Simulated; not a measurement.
**KAsH6 in 8 trial structures**

KAsH6 was placed in 8 structures, borrowed from other compounds or built from prototypes, and relaxed with PBEsol and then r2SCAN+rVV10 in a PAW code, symmetry kept. Energies are static, from a final single point; gaps are the least over its mesh and special points. No spin polarisation and no zero-point or thermal terms; whether a cell exists isn't addressed.

```csv
start,ends in,volume (Å³/atom),"energy, r2SCAN+rVV10 (meV/atom)","gap, r2SCAN+rVV10 (eV)",shaken (PBEsol)
ZrCrF6 type (No. 139),Fm-3m,18.47,258,1.53,falls 74 meV
KCrF6 type (No. 148),R-3,10.71,162,1.09,returns (8 atoms)
CuSnF6 type (No. 2),C2/m,10.84,173,metal,returns (8 atoms)
MgZrF6 type (No. 225),Fm-3m,18.47,258,1.53,falls 76 meV
AlSiNi6 type (No. 123),P4/mmm,9.55,788,metal,falls 660 meV
MoWO6 type (No. 8),Cm,15.64,0,2.25,returns (8 atoms)
MgTiF6 type (No. 148),R-3m,11.06,181,0.02,falls 19 meV
LaAlH6 type (No. 166),R-3m,11.34,175,0.75,falls 18 meV
```
Energies count from the lowest cell; the last column tells what a randomly displaced small cell does when relaxed without symmetry, which tests only the distortions that fit it.

Of the symmetric cells the lowest is the one started from MoWO6 type (No. 8), which ends in Cm (No. 8), 162 meV an atom below the next (KCrF6 type (No. 148)). With PBEsol some shaken cells land within 15 meV an atom of the lowest symmetric one. Other structures, not tried here, could lie lower.

The start from ZrCrF6 type (No. 139) relaxes into the same structure as MgZrF6 type (No. 225). The cells shaken are PBEsol's, whose volumes can differ from those tabled by ten per cent. The falls are PBEsol's, in meV an atom on the shaken cell's own mesh; a cell that falls isn't a minimum, and its place in the table may change once it distorts.

The cells in order of energy (the first three):
- MoWO6 type (No. 8): Cm, 15.64 Å³ an atom. K has 8 H at 2.79–3.21 Å and 3 As at 3.48–3.96 Å; As has 6 H at 1.51–2.84 Å and 3 K at 3.48–3.96 Å; H has 2 As at 1.51–2.54 Å and 1 K at 3.21 Å; H has 1 H at 0.75 Å and 1 K at 2.89 Å; H has 4 K at 2.79–3.07 Å and 1 As at 2.84 Å; H has 1 As at 1.54 Å.
- KCrF6 type (No. 148): R-3, 10.71 Å³ an atom. K is surrounded by 12 H at 2.71–2.72 Å and 2 As at 3.31 Å; As is surrounded by 6 H at 1.61 Å and 2 K at 3.31 Å; H is surrounded by 1 As at 1.61 Å and 2 K at 2.71–2.72 Å.
- CuSnF6 type (No. 2): C2/m, 10.84 Å³ an atom. Around K lie 16 H at 2.66–3.07 Å and 6 As at 3.49–3.58 Å; around As lie 6 H at 1.60–1.66 Å and 6 K at 3.49–3.58 Å; around H lie 1 As at 1.63 Å and 3 K at 2.67–3.07 Å; around H lie 1 As at 1.60 Å and 2 K at 2.66 Å; around H lie 1 As at 1.66 Å and 3 K at 2.71–2.91 Å.

The lowest symmetric cell:
```xyz
8
Lattice="2.9260 -2.7848 0.2886 2.9260 2.7848 0.2886 0.8199 0.0000 7.7603" Properties=species:S:1:pos:R:3 pbc="T T T"
K     3.4719    0.0000    4.5110
As    0.0524    0.0000    1.4471
H     1.0826   -1.1059    1.5417
H     1.0826    1.1059    1.5417
H     6.9563    2.4120    7.6081
H     6.9563   -2.4120    7.6081
H     0.6780    0.0000    4.2164
H     0.9112    0.0000    7.6666
```

The runs are scalar-relativistic, without spin-orbit coupling.

For some runs the program warns that the potential is rough where the density is thin, which bears on the empty states there.

Wall time of the runs with 8 atoms in the input: r2SCAN+rVV10 single point (8 runs), 5.9 to 29 s each; r2SCAN+rVV10 relaxation (8 runs), 16 s to 3.1 min each; PBEsol relaxation (16 runs), 7.8 s to 3.7 min each. They ran on 4 threads of Arm Neoverse V1 or Arm Neoverse V2. Launch command: `dft run input.yaml --threads 4 --pin off --max-ram 4608MiB --backend cpu --events-out ev --progress --plain --runs-dir out`. Each time covers all that its run computed. The hosts were shared, and the program was a development build.
